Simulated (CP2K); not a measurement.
The system is RuN.

```xyz
2
Lattice="3.4612 0.0000 0.0000 1.7306 2.9975 0.0000 1.7306 0.9992 2.8261" Properties=species:S:1:pos:R:3 pbc="T T T"
Ru    0.0000    0.0000    0.0000
N     1.7306    0.9992    0.7065
```

The cell comes from a database or a generator and needn't be the stable form of this composition.

Base run:

| Item | Value |
| --- | --- |
| Program | CP2K 2026.2 |
| Functional | LDA |
| Potentials or basis | POTENTIAL_UZH Ru GTH-PBE-q16, N GTH-PBE-q5; TZVP-MOLOPT-PBE-GTH basis |
| Density cutoff | 9184 eV |
| k mesh | 9 × 9 × 9 |
| Occupations | fermi-dirac, width 0.05 eV |
| Spin | no spin polarisation |

Its results: band gap on the k mesh none (metal or under the smearing width); pressure -42.4 GPa.

**Question.** The run is repeated on the same cell with these changes: functional from LDA to PBE. What comes out?

**Answer.** Band gap on the k mesh none (metal or under the smearing width); pressure -33.4 GPa.

PBE binds less tightly than LDA, so the same cell stands under more pressure.

Caveats: the pressure on the cell as given is tens of GPa; the basis of atomic orbitals isn't converged, which shifts pressures, moduli and gaps; the potentials were made for another functional, which shifts forces and pressure (some runs).

Run times: two timed runs behind this (inputs of 2 atoms) took 55 s of wall time each, on one thread of Arm Neoverse V1. Launch command: `OMP_NUM_THREADS=1 cp2k.psmp -i run_charges.inp -o run_charges.out`. The hosts were shared, so the times are rough.
